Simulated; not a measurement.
The elements of this relaxed trial crystal are hidden behind letters.

```
lattice vectors (Å)
   6.5209    0.0000    0.0000
   0.0000    6.5209    0.0000
   0.0000    0.0000    6.5209
fractional positions
X 0.5000 0.0000 0.0000
X 0.0000 0.5000 0.0000
X 0.0000 0.0000 0.5000
Z 0.0000 0.0000 0.0000
```

Level of theory: DFT PBE, scalar-relativistic, plane waves, PAW. The final run on the 4-atom cell used 420 eV, a Γ-centred 8×8×8 mesh, 0.10 eV smearing and no spin polarisation.

```
Space group                              : Pm-3m (No. 221)
Conventional cell                        : a = 6.521 Å
Volume per atom                          : 69.32 Å³
Density                                  : 1.15 g/cm³
Formation energy                         : −0.23 eV/atom
Gap on the 8×8×8 mesh of the 4-atom cell : 0 eV (the bands meet within 0.015 eV)
```

Energies are uncorrected and count from the elements' standard states at the same level.

**Question.** X is an s-block element of period 4 and Z is a p-block element of period 4. Which elements are they?

**Answer.** X = K, Z = As, so the formula is K3As, here in the anti-ReO3 type. Density times volume gives a mean mass of 1.15 × 69.32/1.6605 = 48.0 u per atom, and this set has 48.1 u. K is surrounded by 2 As at 3.26 Å; As has 6 K at 3.26 Å. Other sets within the hints have nearly the same mass, so mass alone doesn't settle it; this one was computed.

The zero gap may come from the functional, which often closes small gaps. Symmetry constrained the relaxation, so the result can be a saddle point.

Wall times, where recorded: PBE single point (8 atoms), 7.4 s; PBE cell relaxation (2 runs, 4 to 8 atoms), 47 to 92 s each. They ran on one thread of Arm Neoverse V2. Launch command: `dft run input.yaml --threads 1 --pin off --max-ram 2048MiB --backend cpu --events-out ev --progress --plain --runs-dir out`. This isn't a like-for-like benchmark. The hosts were shared, so the times are rough. The program was a development build.
